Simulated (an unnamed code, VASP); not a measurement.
## Two plane-wave programs on MgO2

```xyz
6
Lattice="-2.2358 2.2358 2.5899 2.2358 -2.2358 2.5899 2.2358 2.2358 -2.5899" Properties=species:S:1:pos:R:3 pbc="T T T"
Mg    0.0000    0.0000    1.2950
Mg    0.0000    0.0000    3.8849
O     2.7505    0.5147    0.0000
O     1.7211    0.5147    2.5899
O    -0.5147    1.7211    2.5899
O     0.5147    1.7211    0.0000
```

The cell was built by a generator and needn't be a form met in nature.

Alike in both runs: task single point; functional PBE; k mesh 6 × 6 × 6; occupations gaussian, width 0.1 eV; no spin polarisation.

|  | VASP | unnamed code |
| --- | --- | --- |
| version | VASP 6.6.1 | unnamed code |
| potentials or method | VASP PAW PBE potentials, release 64 (Mg, O) | scalar-relativistic, plane waves, PAW |
| plane-wave cutoff (eV) | 520 | 420 |
| valence electrons in the cell | 28 | 44 |

```tsv
	VASP	unnamed code	unnamed code less VASP
gap on the k mesh at the Fermi level (eV)	3.25	3.29	+0.033
least direct gap on the mesh (eV)	4.04	4.08	+0.036
pressure (GPa)	5.1	5.4	+0.30
largest component of the traceless stress (GPa)	13.26	13.83	+0.572
rms of the force components (eV/Å)	0.547	0.447	-0.0994
```

Atom by atom the forces differ by 0.099 eV/Å (rms over components). The two sets of potentials don't hold the same shells in valence.

Caveats: forces of over 1 eV/Å show positions far from the minimum, so gaps and moduli don't describe the material at rest. A k mesh can miss the band edges.

How long it took:

|  | VASP | unnamed code |
| --- | --- | --- |
| wall time | not given | 3 s |
| run on | 1 core | 1 thread |
| processor | Intel Xeon Platinum 8259CL (Skylake/Cascade Lake) | AMD EPYC 7R43 (Zen 3) |
| launch command | `mpirun -np 1 vasp_std > vasp.out` | `dft run input.yaml --threads 1 --pin off --max-ram 2560MiB --backend cpu --events-out ev --progress --plain --runs-dir out` |

Each run was timed once on a shared host, so it is rough. A run may also have computed things that aren't shown. The unnamed code was a development build.
